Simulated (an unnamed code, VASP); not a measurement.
# Au in VASP and in the unnamed code

File INCAR:

```
PREC = Accurate
ENCUT = 600
EDIFF = 1E-7
ISMEAR = -1
SIGMA = 0.1
LREAL = F
LASPH = T
NELM = 60
ALGO = Normal
ISIF = 3
LWAVE = F
LCHARG = F
GGA = B5
ALDAX = 1.0
AGGAX = 1.0
AGGAC = 1.0
ALDAC = 0.0
IBRION = 2
NSW = 80
EDIFFG = -0.01
```

The input KPOINTS:

```
Automatic mesh
0
Gamma
  14 14 14
```

Contents of POSCAR:

```
Au
1.0
   -1.6184506165      1.6184506165      1.6184506165
    1.6184506165     -1.6184506165      1.6184506165
    1.6184506165      1.6184506165     -1.6184506165
Au
1
Direct
    0.0000000000      0.0000000000      0.0000000000
```

Input for the unnamed code:

```yaml
crystal:
  lattice:
    - [-1.6184506165, 1.6184506165, 1.6184506165]
    - [1.6184506165, -1.6184506165, 1.6184506165]
    - [1.6184506165, 1.6184506165, -1.6184506165]
  atoms:
    - { symbol: Au, position: [0.0, 0.0, 0.0] }
hamiltonian:
  xc: blyp
  pseudopotentials:
    kind: paw
    paw:
      Au: "pseudopotentials/Au.paw"
basis:
  ecutwfc: 420
  fft_grid_basis: typed
kpoints:
  mp_grid: { grid: [14, 14, 14], shift: [0, 0, 0] }
magnetization:
  spin_polarized: false
scf:
  occupations: { method: fermi_dirac, width: 0.1 }
relax:
  max_steps: 60
  f_tol: 0.01
  cell: {}
output:
  write_density: true
  write_potential: true
  elf: true
  volumetric_format: npy
```

The cell was built by a generator and needn't be a form met in nature.

Alike in both runs: task relaxation of cell and atoms; functional BLYP; k mesh 14 × 14 × 14; occupations fermi-dirac, width 0.1 eV; no spin polarisation.

|  | VASP | unnamed code |
| --- | --- | --- |
| version | VASP 6.6.1 | unnamed code |
| potentials or method | VASP PAW PBE potentials, release 64 (Au) | plane waves (420 eV) with PAW, scalar-relativistic |
| plane-wave cutoff (eV) | 600 | 420 |
| valence electrons in the cell | 11 | 19 |

```csv
,VASP,unnamed code,unnamed code less VASP
relaxed volume (Å³/atom),19.62,19.55,-0.073
relaxed cell length with the largest relative difference (Å),2.943,2.939,-0.0037
energy change over the relaxation (meV/atom),-158,-147,+10.9
```

The two sets of potentials don't hold the same shells in valence.

Caveats: the volume moved by over 15 % (VASP); the PAW data sets were made with another functional, which shifts forces and pressure a little (VASP). Spin-orbit coupling is left out, which matters for the levels of Au.
